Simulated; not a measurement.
## Two states of PdF2

```
Pd F
1.0
     5.04506    0.00000    0.00000
     0.00000    5.04506    0.00000
     0.00000    0.00000    3.31638
Pd F
2 4
Direct
  0.00000 0.00000 0.00000
  0.50000 0.50000 0.50000
  0.30400 0.30400 0.00000
  0.69600 0.69600 0.00000
  0.80400 0.19600 0.50000
  0.19600 0.80400 0.50000
```

Single point with PBE, with U_eff = 3.28 eV on Pd d (all-electron-ortho-atomic projectors). Cutoff 420 eV, PAW datasets, 5×5×7 Γ-centred k mesh, fermi-dirac filling (width 0.1 eV).

State A: Pd1 down, Pd2 up (collinear spin). State B: Pd1 up, Pd2 up (collinear spin).

Q: Which state is lower, and how do they differ?

A: State A is lower by 40.4 meV an atom at zero smearing.

| state | free energy (meV/atom) | largest moment in a small sphere (μB) | net moment (μB/cell) | gap on mesh (eV) | pressure (GPa) | largest force (eV/Å) |
| --- | --- | --- | --- | --- | --- | --- |
| A | 0.0 | 1.35 | 0.00 | 1.89 | 5.0 | 0.16 |
| B | 40.3 | 1.43 | 4.00 | 0.72 | 6.1 | 0.06 |

Origin: a known structure type with other elements, at an estimated volume, so it need not be a known compound. Caveats: an odd or shifted mesh can miss the band edges, so this level's true gap may be smaller.

Of two timed runs behind this (inputs of 6 atoms), the shorter took 49 s of wall time and the longer 2.4 min, on one thread (processor not recorded). The program was a development build.
